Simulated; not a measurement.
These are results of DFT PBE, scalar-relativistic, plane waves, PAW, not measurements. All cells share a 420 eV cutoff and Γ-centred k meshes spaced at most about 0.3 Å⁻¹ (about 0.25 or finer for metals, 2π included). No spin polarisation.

Temperature and zero-point effects are left out.

Compare these two cells of GaAs₂, each relaxed at this level.

A.

```
CELL_PARAMETERS angstrom
2.01333 1.16239 10.81656
-2.01333 1.16239 10.81656
0.00000 -2.32479 10.81656
ATOMIC_POSITIONS crystal
Ga 0.73467 0.73467 0.73467
Ga 0.26533 0.26533 0.26533
As 0.81570 0.81570 0.81570
As 0.37944 0.37944 0.37944
As 0.18430 0.18430 0.18430
As 0.62056 0.62056 0.62056
```

B.

```
CELL_PARAMETERS angstrom
3.93076 0.00000 0.00000
-1.96538 3.40414 0.00000
0.00000 0.00000 11.42514
ATOMIC_POSITIONS crystal
Ga 0.33333 0.66667 0.08306
Ga 0.66667 0.33333 0.91694
As 0.66667 0.33333 0.55693
As 0.33333 0.66667 0.44306
As 0.66667 0.33333 0.16375
As 0.33333 0.66667 0.83625
```

Question: Which is lower in energy, and by how much?

Answer: B is lower, by 34 meV/atom. A has space group R-3m (No. 166), 25.3 Å³/atom and no gap on its mesh; B has space group P-3m1 (No. 164), 25.5 Å³/atom and no gap. Counting As atoms around Ga (those within 1.25 times the shortest such distance or 1.15 times the sum of covalent radii, 1.27 where that leaves under three; a plus sign parts nearer from farther groups), A has Ga 4 and B has Ga 3+1. A and B both hold As–As nets. Both come from invented guesses.

No dispersion correction is applied, so the spacing and binding between layers, chains or molecules are poorly described (R-3m, P-3m1), and this can change margins and order among such cells. Cells relaxed within their symmetry can be saddle points.
